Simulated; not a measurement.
## SrTiO3 (P4mm) at 4 levels of theory

One geometry, relaxed with PBE; plane waves with PAW potentials, scalar-relativistic. No spin polarisation. +U rows take U_eff Ti 4.00 eV on the d shells. Gaps are the least over mesh and band path; pressure is positive in compression.

```yaml
crystal:
  lattice:
    - [3.92584, 0.00000, 0.00000]
    - [0.00000, 3.92584, 0.00000]
    - [0.00000, 0.00000, 3.98844]
  atoms:
    - { symbol: Sr, position: [0.50000, 0.50000, 0.50816] }
    - { symbol: Ti, position: [0.00000, 0.00000, 0.01026] }
    - { symbol: O, position: [0.50000, 0.00000, 0.97533] }
    - { symbol: O, position: [0.00000, 0.50000, 0.97533] }
    - { symbol: O, position: [0.00000, 0.00000, 0.47491] }
```

```csv
level,cutoff (eV),k mesh,gap (eV),pressure (GPa)
PBE,420,8×8×8,1.88,0.0
```

Problem. What comes out on the same cell with r2SCAN, PBE+U, PBEsol?

Solution.
| level | cutoff (eV) | k mesh | gap (eV) | pressure (GPa) |
| --- | --- | --- | --- | --- |
| r2SCAN | 500 | 8×8×8 | 2.26 | -4.0 |
| PBE+U | 420 | 8×8×8 | 2.37 | 1.5 |
| PBEsol | 420 | 8×8×8 | 1.83 | -5.9 |

It was reached by relaxing an invented guess, and it needn't be the stable form of this composition.

Wall time of the runs with 5 atoms in the input, where recorded: PBE single point, 1.9 min; PBEsol single point, 1.9 min; PBE cell relaxation, 2 min; PBE+U single point, 2.1 min; r2SCAN single point, 2.7 min. They ran on one thread of Arm Neoverse V1. This isn't a like-for-like benchmark. The hosts were shared, so the times are rough. The program was a development build.
